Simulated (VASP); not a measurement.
# TiTe₂: energy to pull the layers apart

TiTe₂, P-3m1 (no. 164), 3 atoms in the cell. VdW-DF2; PAW potentials Te, Ti_sv (PBE set).

## Input

INCAR:
```
SYSTEM = TiTe2
AGGAC = 0.0
ALGO = Normal
EDIFF = 1E-7
ENCUT = 800
GGA = ML
GGA_COMPAT = .FALSE.
ISIF = 2
ISMEAR = 0
KPAR = 4
LASPH = .TRUE.
LCHARG = .FALSE.
LREAL = .FALSE.
LUSE_VDW = .TRUE.
LWAVE = .FALSE.
NELM = 150
PREC = Accurate
SIGMA = 0.02
ZAB_VDW = -1.8867
```

KPOINTS.step1:
```
Automatic mesh
0
Gamma
  9 9 5
  0 0 0
```

KPOINTS.step2:
```
Automatic mesh
0
Gamma
  9 9 2
  0 0 0
```

POSCAR.step1:
```
TiTe2
1.0
    3.7770000000      0.0000000000      0.0000000000
   -1.8885000000      3.2709779501      0.0000000000
    0.0000000000      0.0000000000      6.4980000000
Te Ti
2 1
Direct
    0.3333333330      0.6666666670      0.7372000000
    0.6666666670      0.3333333330      0.2628000000
    0.0000000000      0.0000000000      0.0000000000
```

POSCAR.step2:
```
TiTe2
1.0
    3.7770000000      0.0000000000      0.0000000000
   -1.8885000000      3.2709779501      0.0000000000
    0.0000000000      0.0000000000     22.4980000000
Te Ti
2 1
Direct
    0.3333333330      0.6666666670      0.9240966130
    0.6666666670      0.3333333330      0.0759033870
    0.0000000000      0.0000000000      0.0000000000
```

Commands (each step's output is kept before the next begins):
```
cat potpaw_PBE.64/Te/POTCAR potpaw_PBE.64/Ti_sv/POTCAR > POTCAR
cp KPOINTS.step1 KPOINTS
cp POSCAR.step1 POSCAR
mpirun -np 4 vasp_std > vasp.out
rm WAVECAR CHG
cp KPOINTS.step2 KPOINTS
cp POSCAR.step2 POSCAR
mpirun -np 4 vasp_std > vasp.out
```

## Result

- Separation energy at the given spacing (meV/Å²): 11.7
- Stress along the normal (GPa): 6.63

VASP 6.6.1 took 1381 s on 4 cores (Intel Xeon Platinum 8259CL @ 2.50GHz (Skylake/Cascade Lake)), a shared host.
